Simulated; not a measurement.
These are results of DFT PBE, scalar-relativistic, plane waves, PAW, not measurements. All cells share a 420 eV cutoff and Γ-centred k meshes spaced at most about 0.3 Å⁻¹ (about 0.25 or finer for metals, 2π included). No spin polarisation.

Each guess is relaxed in cell and atoms at zero pressure, on a coarse mesh first where it starts far from rest and then on a converged one. The steps can't lower the symmetry of the start, but it can rise. Energies are static (0 K, no zero-point motion).

Two unrelaxed guesses for LiHf2O2:

A.

```yaml
crystal:
  lattice:
    - [3.40194, 0.00000, 0.00000]
    - [-1.70097, 2.94616, 0.00000]
    - [0.00000, 0.00000, 6.31524]
  atoms:
    - { symbol: Li, position: [0.00000, 0.00000, 0.50000] }
    - { symbol: Hf, position: [0.66667, 0.33333, 0.19420] }
    - { symbol: Hf, position: [0.33333, 0.66667, 0.80580] }
    - { symbol: O, position: [0.66667, 0.33333, 0.88009] }
    - { symbol: O, position: [0.33333, 0.66667, 0.11991] }
```

B.

```yaml
crystal:
  lattice:
    - [3.68903, 0.00000, 0.00000]
    - [-1.84451, 3.19479, 0.00000]
    - [0.00000, 0.00000, 6.14765]
  atoms:
    - { symbol: Li, position: [0.00000, 0.00000, 0.00000] }
    - { symbol: Hf, position: [0.00000, 0.00000, 0.31739] }
    - { symbol: Hf, position: [0.00000, 0.00000, 0.68261] }
    - { symbol: O, position: [0.33333, 0.66667, 0.50000] }
    - { symbol: O, position: [0.66667, 0.33333, 0.50000] }
```

Problem. Where do they end, and which end is lower?

Solution. A ends lower, by 1.14 eV/atom. A: P-3m1 at 12.7 Å³/atom → P-3m1 at 16.5 Å³/atom; B: P6/mmm at 14.5 Å³/atom → P6/mmm at 18.6 Å³/atom. Counting O atoms around Hf and Li (those within 1.25 times the shortest such distance or 1.15 times the sum of covalent radii; a plus sign parts nearer from farther groups; the shortest distance is added where it is long for a bond), the end of A has Li 6 from 3.8 Å, Hf 3+1 and the end of B has Li 12 from 4.7 Å, Hf 6. End of A. Conventional cell: a = 3.435 Å, c = 8.092 Å. Li has 6 Hf at 3.21 Å and 6 Li at 3.44 Å; around Hf lie 3 O at 2.11 Å, 1 O at 2.32 Å and 3 Li at 3.21 Å; O has 3 Hf at 2.11 Å, 1 Hf at 2.32 Å and 3 O at 2.54 Å. End of B. Conventional cell: a = 3.580 Å, c = 8.365 Å. Li has 2 Hf at 2.95 Å and 6 Li at 3.58 Å; Hf has 6 O at 2.41 Å, 1 Hf at 2.46 Å and 1 Li at 2.95 Å; around O lie 3 O at 2.07 Å and 6 Hf at 2.41 Å.

Ends held by symmetry can be saddle points. Neither end is the lowest form computed: that has space group I4/mmm (No. 139) and lies 118 meV/atom below the better end. These runs have no spin–orbit coupling, which can matter for Hf. In P-3m1, P6/mmm an odd number of electrons in the primitive cell allows no gap without spin; a larger cell or a magnetic state could open one. A magnetic state wasn't ruled out in cells without spin, among them P-3m1, P6/mmm. Some structure types and database cells were kept out of the candidates from the start, so a known form may be missing.
